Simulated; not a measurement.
**Cu started on a Ge site and a Ge vacancy, 4.01 Å apart on the ideal sites in diamond Ge, 63 atoms, charge −1**

All numbers come from an electronic-structure code (PAW, plane waves, no spin–orbit coupling) at the single k point (¼, ¼, ¼) without its symmetry partners. The atoms were relaxed with PBEsol in a fixed cell; other functionals are single points on those atoms unless said otherwise. The valence top and gap of the host come from its small cell on a dense mesh, with the band extrema sought between the mesh points, lined up by the mean potential, PBEsol gap 0.00 eV, r²SCAN gap 0.35 eV. The charge correction uses an assumed dielectric constant of 16.0.

Cell: a = 11.351 Å, b = 11.351 Å, c = 11.351 Å, α = 90.00°, β = 90.00°, γ = 90.00°.

Nearest atoms after relaxation, from the placed atom (for vacancies from the middle of the vacant sites): Ge at 2.55 Å, Ge at 2.56 Å, Ge at 2.68 Å, Ge at 2.68 Å, Ge at 2.68 Å, Ge at 2.68 Å.

Chemical potentials μ are those of reference phases of the elements at zero temperature by the same functional (the usual solids, diamond for C, grey Sn, and the molecules H2, N2, O2, F2, Cl2, Br2 and S8).

| functional | E(defect) − E(host) − Σ nμ + q·E_VBM (eV) | monopole (eV) | alignment (eV) | formation energy at E_F = VBM (eV) | moment (μB) | wall time, shared host |
| --- | --- | --- | --- | --- | --- | --- |
| PBEsol | 2.18 | 0.11 | 0.01 | 2.30 | 0 (no spin) | 48 s on NVIDIA H100 (relaxation) |

Problem. Estimate the formation energy and moment that r²SCAN gives on these atoms.

Solution. 3.32 eV at E_F = VBM (3.19 eV before the monopole term 0.11 eV and the alignment 0.02 eV), moment 0 (no spin).

Problem. How does the monopole term follow by hand for this cubic cell?

Solution. q²·α·e²/(4πε₀)/(2εL) with the Madelung constant α = 2.837 and e²/4πε₀ = 14.40 eV·Å: 1 × 2.837 × 14.40 / (2 × 16.0 × 11.351) = 0.11 eV.

r²SCAN one-electron levels near the gap (the ten most localised at most), from the host's valence top, not corrected for the charge's images:

```csv
level (eV),spin,filling,atoms sharing it,element of the atom with most weight
0.15,both,0.00,26.1,spread
0.50,both,0.00,62.0,spread
```

The charge may sit partly in a band of the host, at the cell's one k point and not at the band edge; then the formation energy is too high and the charge correction doesn't apply as it stands.

The runs had no spin polarisation though PBEsol leaves holes or close levels at the Fermi level; a state of higher spin may be lower.

One k point and a cell of this size can leave errors of several tenths of an eV in such numbers.
